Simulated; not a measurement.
# HfSiW₃: from a guess to a relaxed structure

The calculation used DFT PBE, scalar-relativistic, plane waves, PAW. Cutoff 420 eV, Gaussian smearing, Γ-centred meshes. Cell and atoms relax first on a coarse mesh, the cell is then made exact in the group found at 0.06 to 0.08 Å, and last on a converged mesh; the steps can't lower the symmetry of their start. No spin polarisation.

The guess for HfSiW₃ was proposed by analogy with related compounds (I4mm, No. 107). Its size is a guess.

```
CELL_PARAMETERS angstrom
-1.60000 1.60000 8.05000
1.60000 -1.60000 8.05000
1.60000 1.60000 -8.05000
ATOMIC_POSITIONS crystal
Hf 0.00000 0.00000 0.00000
Si 0.60000 0.60000 0.00000
W 0.40000 0.40000 0.00000
W 0.80000 0.80000 0.00000
W 0.20000 0.20000 0.00000
```

Formation energies are uncorrected and refer to the elements' standard structures at the same level.

Question: Describe the relaxed structure.

Answer: The symmetry stays I4mm (No. 107). The volume per atom stays near 16.5 Å³. The shortest distance goes from 2.78 Å (Hf–Si, Hf–W and Si–W) to 2.62 Å (Si–W). Conventional cell: a = 3.273 Å, c = 15.404 Å. Around Hf lie 5 W at 2.85–2.93 Å, 4 Si at 2.87 Å, 1 W at 3.20 Å and 4 Hf at 3.27 Å; Si has 4 W at 2.62 Å, 1 W at 2.81 Å, 4 Hf at 2.87 Å, 4 Si at 3.27 Å and 1 W at 3.35 Å; around W on its first site lie 4 W at 2.78 Å, 4 Hf at 2.85 Å, 5 W at 3.12–3.27 Å and 1 Si at 3.35 Å; around W on its second site lie 8 W at 2.78–2.80 Å, 1 Si at 2.81 Å, 1 Hf at 3.20 Å and 4 W at 3.27 Å; around W on its third site lie 4 Si at 2.62 Å, 4 W at 2.80 Å, 1 Hf at 2.93 Å and 5 W at 3.12–3.27 Å.

```cif
data_structure
_symmetry_space_group_name_H-M 'I4mm'
_symmetry_Int_Tables_number 107
_cell_length_a 3.2728
_cell_length_b 3.2728
_cell_length_c 15.4040
_cell_angle_alpha 90.000
_cell_angle_beta 90.000
_cell_angle_gamma 90.000
_cell_volume 164.99
loop_
_atom_site_label
_atom_site_type_symbol
_atom_site_symmetry_multiplicity
_atom_site_Wyckoff_symbol
_atom_site_fract_x
_atom_site_fract_y
_atom_site_fract_z
_atom_site_occupancy
Hf1 Hf 2 a 0.00000 0.00000 0.00312 1
Si1 Si 2 a 0.50000 0.50000 0.11311 1
W1 W 2 a 0.00000 0.00000 0.39541 1
W2 W 2 a 0.50000 0.50000 0.29530 1
W3 W 2 a 0.00000 0.00000 0.19306 1
```

Question: Give its energy and gap.

Answer: The formation energy is −0.03 eV/atom and the gap on the 14×14×14 mesh of the 5-atom cell is 0 eV (a metal).

The formation energy is too near zero to say whether this cell lies below the elements.

The last run used Gaussian smearing of 0.10 eV. The k mesh leaves some 4 meV/atom of noise in the energy of each metallic cell. Spin–orbit coupling, which can matter for Hf and W, is left out. Symmetry constrained the relaxation, so the result can be a saddle point. Another cell of the same search, in Cmmm, lies 105 meV/atom lower, so this cell isn't the stable form at this level.

Run times: 3 of the runs behind this (PBE cell relaxation; inputs of 5 to 10 atoms) took 2.5 to 23 min of wall time each, on one thread of Intel Xeon at 2.5 GHz (Skylake/Cascade Lake). Launch command: `dft run input.yaml --threads 1 --pin off --max-ram 2560MiB --backend cpu --events-out ev --progress --plain --runs-dir out`. The hosts were shared, so the times are rough. The program was a development build.
